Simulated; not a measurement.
# CdI2-type TiSe2

Method: PBE, scalar-relativistic; no spin polarisation; PAW, 420 eV, Γ-centred 12×12×6 mesh, 0.05 eV Gaussian smearing; PAW files: the program's generated set soft_2.

```
CELL_PARAMETERS angstrom
3.54471 0.00000 0.00000
-1.77236 3.06981 0.00000
0.00000 0.00000 6.71106
ATOMIC_POSITIONS crystal
Ti 0.00000 0.00000 0.00000
Se 0.33333 0.66667 0.23023
Se 0.66667 0.33333 0.76977
```

The compound is reported in the structure type of the start.

The cell has space group P-3m1 (read at 0.01 Å). In it the stress is -0.01, -0.01, 0.00, 0.00, 0.00, 0.00 GPa and the largest force component 0.001 eV/Å. Each change below starts from this cell, without further relaxation. Stress is in GPa, positive in compression, in the order xx, yy, zz, yz, xz, xy; energies are counted from the cell above and are free energies with the smearing's entropy, which match forces and stress in a metal.

Q: One atom was moved along a Cartesian axis, and these forces appeared. Which atom, and about how far?
```
atom  Fx (eV/Å)      Fy      Fz
 Ti1      0.090  -0.016   0.040
 Se2      0.160  -0.003   0.003
 Se3     -0.250   0.019  -0.043
```

A: Atom 3 (Se) is moved by 0.08 Å along x; the energy changes by 10.0 meV per cell.

Q: What happens when atom 3 (Se) is moved by 0.05 Å along y?

A: The energy changes by 4.0 meV per cell, and the force on it along the shift is -0.164 eV/Å (−F/u = 3.28 eV/Å²). Stress: -0.21, 0.26, 0.07, 0.89, 0.00, 0.00.
```
atom  Fx (eV/Å)      Fy      Fz
 Ti1      0.000   0.063   0.016
 Se2      0.000   0.101   0.002
 Se3      0.000  -0.164  -0.018
```
In a harmonic crystal the energy would rise by −½F·u = ½ × 3.28 × 0.05² eV = 4.1 meV, which matches.

Q: What stress follows from an engineering strain of -2 % in xy, atoms carried along?

A: 0.02, -0.08, 0.07, -0.01, -0.30, 0.75 GPa; the energy changes by 3.4 meV per cell.
```
atom  Fx (eV/Å)      Fy      Fz
 Ti1      0.000   0.000   0.000
 Se2     -0.044  -0.001   0.011
 Se3      0.044   0.001  -0.011
```
The change of the stress over the strain gives a clamped-atom stiffness of about 38 GPa for this component.
In a harmonic crystal the energy would rise by V(½Cε² − σ₀ε), with σ₀ the stress of the unstrained cell, = 3.4 meV, which matches.

Q: A single strain component, atoms carried along, gave the stress -3.40, -1.14, -1.40, 0.36, 0.00, 0.00. Which component, and about how large?

A: An engineering strain of 3 % in xx; the energy changes by 23.9 meV per cell.

Q: All atoms and the cell are disturbed at random:
```
CELL_PARAMETERS angstrom
3.56762 -0.01382 -0.00099
-1.79578 3.04375 -0.00251
-0.00188 -0.00657 6.76932
ATOMIC_POSITIONS crystal
Ti 0.00936 0.03106 0.98876
Se 0.33460 0.66457 0.24272
Se 0.65604 0.30437 0.76852
```
Give the energy change, the stress and the forces.

A: 130.0 meV per cell; stress -0.02, -1.29, -3.23, -1.70, 0.44, 0.14 GPa.
```
atom  Fx (eV/Å)      Fy      Fz
 Ti1      0.078  -0.232   1.377
 Se2      0.027  -0.141  -1.108
 Se3     -0.105   0.372  -0.269
```

Q: All atoms and the cell are disturbed at random:
```
CELL_PARAMETERS angstrom
3.49077 -0.05653 -0.00147
-1.79434 3.10374 0.01516
-0.00278 0.03154 6.66658
ATOMIC_POSITIONS crystal
Ti 0.96992 0.97197 0.01409
Se 0.35840 0.68695 0.21822
Se 0.67168 0.34107 0.76770
```
Give the energy change, the stress and the forces.

A: 296.7 meV per cell; stress 7.54, 1.92, 5.22, -3.07, -3.71, 2.82 GPa.
```tsv
atom	Fx (eV/Å)	Fy	Fz
Ti1	0.946	0.778	-2.332
Se2	-1.069	-0.882	2.058
Se3	0.123	0.104	0.274
```

The structure is built of weakly bound layers, and this functional has no dispersion term, so their spacing and all that hangs on it (volume, the soft elastic constants, low modes, dielectric constants) are poorly given.

When one Se sublattice slides in-plane, the other Se sublattice takes up more of the reaction than Ti does: 0.101 against 0.063 eV/Å for the shift along y, with the same order for the shift along x. This doesn't mean that Se–Se bonds hold the layer together. These are sums over whole sublattices, and the small Ti share probably reflects Se 4p–Ti 3d hybridisation, which changes as Ti moves against Se and offsets part of the short-range repulsion.

The stretch along xx produces a larger stress along zz (-1.40 GPa) than along yy (-1.14 GPa), which is surprising for a layered crystal if read as coupling between layers. More likely it comes from the inclined Ti–Se bonds, since the Se planes are not free to move towards Ti and thin the layer.

The vanishing forces do not establish that the undistorted structure is the ground state: TiSe2 has a charge-density-wave phase with a doubled period, which a three-atom cell cannot represent.

Timing: 7 timed runs behind this (PBE single point; inputs of 3 atoms) needed 8.8 to 40 s of wall time each (median 25 s), on 2 threads of Arm Neoverse V2. Launch command: `dft run input.yaml --threads 2 --pin off --max-ram 2662MiB --backend cpu --events-out ev --progress --plain --runs-dir out`. The hosts were shared with other jobs. The program was a development build.
